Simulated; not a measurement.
Computed with an electronic-structure code, DFT PBE, scalar-relativistic, plane waves, PAW. Several structures of Hg3BiO3 were relaxed, and the powder pattern of one of them was computed from 10° to 70° in 2θ (λ = 1.5406 Å; lines under 1 % are left out).

Cu Kα1 powder pattern (kinematic, no thermal factors).
```csv
2θ (°),relative intensity
30.64,100
35.52,66
51.11,47
60.77,46
63.79,16
```

Task: Which structure gives it?
A.

```
Hg Bi O
1.0
     6.63890    0.00000    0.00000
    -3.31945    5.74946    0.00000
     0.00000    0.00000    6.23726
Hg Bi O
3 1 3
Cartesian
  0.0000 3.8330 3.1186
  3.3195 1.9165 3.1186
  0.0000 0.0000 0.0000
  0.0000 0.0000 3.1186
  2.2324 0.0000 3.1186
  -1.1162 1.9333 3.1186
  2.2032 3.8161 3.1186
```

B.

```
Hg Bi O
1.0
     4.22743    0.00000    0.00000
     0.00000    4.22743    0.00000
     0.00000    0.00000    8.07795
Hg Bi O
3 1 3
Direct
  0.50000 0.00000 0.13009
  0.00000 0.50000 0.13009
  0.00000 0.00000 0.40846
  0.50000 0.50000 0.66815
  0.50000 0.00000 0.55220
  0.00000 0.50000 0.55220
  0.50000 0.50000 0.95693
```

C.

```
Hg Bi O
1.0
     5.05056    0.00000    0.00000
     0.00000    5.05056    0.00000
     0.00000    0.00000    5.05056
Hg Bi O
3 1 3
Cartesian
  0.0000 2.5253 2.5253
  2.5253 0.0000 2.5253
  2.5253 2.5253 0.0000
  0.0000 0.0000 0.0000
  2.5253 0.0000 0.0000
  0.0000 2.5253 0.0000
  0.0000 0.0000 2.5253
```

Result: C. Its strongest line, at 2θ = 30.64°, has d = λ/(2 sin θ) = 2.916 Å and is the (1 1 1) reflection of the conventional Pm-3m cell with a = 5.051 Å. The others have their strongest lines at 26.8° (A); 31.9° (B).

The cells needn't be stable.
